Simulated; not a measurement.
# Structures of Sb₃As: which is lowest?

Plane-wave DFT with scalar-relativistic PAW potentials, cutoff 420 eV, Γ-centred meshes chosen by cell and gap, Gaussian smearing with energies taken to zero width. Every cell was relaxed (cell and atoms) in a run of its own, within the symmetry of its start. Functional: PBE.

Relaxed structures (starts from databases or built by putting these elements on another compound's sites):
A. Fm-3m, 4 atoms in the computed cell, a = 7.391 Å; sites (symmetry × multiplicity) Sb -43m × 8 + m-3m × 4, As m-3m × 4; start: built
B. Pm-3m, 4 atoms in the computed cell, a = 4.670 Å; sites (symmetry × multiplicity) Sb 4/mm.m × 3, As m-3m × 1; start: built
C. P6_3/mmc, 8 atoms in the computed cell, a = 5.000 Å, c = 10.095 Å; sites (symmetry × multiplicity) Sb -6m2 × 2 + 3m. × 4, As -6m2 × 2; start: built
D. I4/mmm, 4 atoms in the computed cell, a = 4.375 Å, c = 10.763 Å; sites (symmetry × multiplicity) Sb -4m2 × 4 + 4/mmm × 2, As 4/mmm × 2; start: built

Rank them by energy. Could pressure change the order?

```csv
structure,group,E − E(lowest) (meV/atom),V (Å³/atom),gap on mesh (eV)
C,P6_3/mmc,0.0,27.32,0.00
A,Fm-3m,9.8,25.23,0.00
D,I4/mmm,72,25.75,0.00
B,Pm-3m,101,25.46,0.00
```

C is lowest, 10 meV/atom under A. A is denser by 2.09 Å³/atom, so pressure favours it: ΔE/ΔV, with ΔE in eV and 1 eV/Å³ = 160.2 GPa, gives about 0.8 GPa for equal enthalpy if both cells were rigid, a rough figure since the two compress differently. Other structures may lie lower than all of these, and vibrations aren't counted.

Spin-orbit coupling is left out, which matters for the bands of heavy elements.

Cost: 4 timed runs behind this (PBE cell relaxation; inputs of 4 to 8 atoms) needed 24 s to 4.8 min of wall time each, on one thread of Intel Xeon 6975P-C (Granite Rapids). Launch command: `dft run input.yaml --threads 1 --pin off --max-ram 2560MiB --backend cpu --events-out ev --progress --plain --runs-dir out`. The hosts were shared with other jobs. The program was a development build.
